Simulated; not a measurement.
Input

```yaml
crystal:
  lattice:
    - [0.0, 2.0576788721, 2.0576788721]
    - [2.0576788721, 0.0, 2.0576788721]
    - [2.0576788721, 2.0576788721, 0.0]
  atoms:
    - { symbol: Ti, position: [0.0, 0.0, 0.0] }
hamiltonian:
  xc: pbe
  pseudopotentials:
    kind: paw
    paw:
      Ti: "pseudopotentials/Ti.paw"
basis:
  ecutwfc: 420
  fft_grid_basis: typed
kpoints:
  mp_grid: { grid: [22, 22, 22], shift: [0, 0, 0] }
magnetization:
  spin_polarized: false
scf:
  occupations: { method: fermi_dirac, width: 0.1 }
```

and its output:

```
Engine: dft, x86_64-unknown-linux-gnu
Pseudopotentials: kind: paw
Pseudopotential: Ti, paw, valence charge 12, recommended cutoff 420 eV (normal) 
Functional definition: PBE
  parameter kappa = 0.804
  parameter beta = 0.06672455060314922
  exchange = pbe_x(kappa = kappa, mu = beta*pi^2/3)
  correlation = pbe_c(beta = beta)
Crystal: 1 atoms, lattice volume = 17.425 Å³
Basis set: ecut = 420 eV, 331 PW (Γ)
Bands: 10, of which v1, the nominal top of the filled ones, is band 6 counted from 1 (5 counted from 0)
Symmetry: 48 space group operations
Space group: Fm-3m (ITA 225), of the structure as read, at distance tolerance 2.6e-5 Å
k-points: 328 of 10648
Non-local potential: Ti, projectors of the file, l = 0: 3, l = 1: 2, l = 2: 3, l = 3: 1
PAW form: soft (Blöchl's): semilocal exchange-correlation on the pseudo side does not see the compensation charge
PAW one-centre angular grid: Ti, 590 points (default); XC on 64 Gauss nodes
Initial density: superposition of atomic densities (neutral atoms: chi_scale 0, normalization atom), corrected by the library's trained network
Initial wavefunctions: pseudopotential atomic-orbital guess
Functional: x = pbe(κ = 0.804, μ = 0.2195149727645171), c = pbe(β = 0.06672455060314922)
SCF iter   1: F=—  HF=-2499.637072 eV  |F-HF|=—  |Δ(HF+E_count)|=         —  Δρ=2.27e-3  dr2=2.41e-4  ethr=1.77e-3  ⟨swp⟩=4.4  Hψ=17154  notcnv=0
SCF iter   2: F=—  HF=-2499.637099 eV  |F-HF|=—  |Δ(HF+E_count)|=   2.71e-5  Δρ=1.13e-3  dr2=4.97e-5  ethr=2.00e-6  ⟨swp⟩=1.9  Hψ=6537  notcnv=0
SCF iter   3: F=—  HF=-2499.637205 eV  |F-HF|=—  |Δ(HF+E_count)|=   1.06e-4  Δρ=2.11e-4  dr2=5.04e-6  ethr=4.14e-7  ⟨swp⟩=2.2  Hψ=4261  notcnv=0
SCF iter   4: F=—  HF=-2499.637205 eV  |F-HF|=—  |Δ(HF+E_count)|=   4.18e-8  Δρ=4.79e-5  dr2=3.79e-7  ethr=4.20e-8  ⟨swp⟩=2.3  Hψ=5293  notcnv=0
iter 5 did not close the SCF: its close was put off for the readings that it lacked (scf_convergence_deferred on its scf_iter line)
SCF iter   5: F=-2499.637205 eV  HF=-2499.637205 eV  |F-HF|=5.60e-10  |Δ(HF+E_count)|=   9.55e-8  Δρ=6.87e-6  dr2=3.78e-9  ethr=3.16e-9  ⟨swp⟩=2.5  Hψ=4937  notcnv=0
SCF iter   6: F=-2499.637205 eV  HF=-2499.637205 eV  |F-HF|=3.68e-11  |Δ(HF+E_count)|=   1.37e-9  Δρ=8.85e-7  dr2=9.13e-11  ethr=3.15e-11  ⟨swp⟩=1.0  Hψ=9292  notcnv=0
SCF 1 converged in 6 iterations: F = -2499.637205 eV  dr2 = 9.13e-11
SCF converged after 6 iterations
Free energy (F): -2499.637205 eV
Harris-Foulkes:  -2499.637205 eV  (|F-HF|=3.68e-11)
Internal energy: -2499.580465 eV  (E = F + TS)
E sigma→0 (E₀):  -2499.608835 eV
Entropy (-TS):   -0.056740 eV (-56.740 meV/atom)
Fermi energy:    13.214877 eV
--- Per-component energies (eV) ---
  E_band       = -157.718373
  E_kinetic    = 272.448141
  E_local      = -814.669091  (includes V_loc(G=0)·N_el)
  E_nonlocal   = 8.155247
  E_hartree    = 334.577259
  E_xc         = -97.417068
  E_vxc        = -121.870802  (∫ρ·V_xc dr)
  E_paw        = -1047.619226  (= ΣΔE_a)
  E_vpaw       = -170.936803  (= ΣTr[D̂ρ^β])
  E_aug_tail   = 0.000105  (compensation charges beyond the density's cutoff)
  E_ewald      = -1155.055833
  E_smearing   = -0.056740  (= −TS)
  E_closure    = 0.000000  (closes the sum)
  Σ components = -2499.637205   (vs F -2499.637205, Δ=0.00e0)
```

Run time: the run behind this took 5.3 s (wall time) on one thread (processor not recorded). The program was a development build.
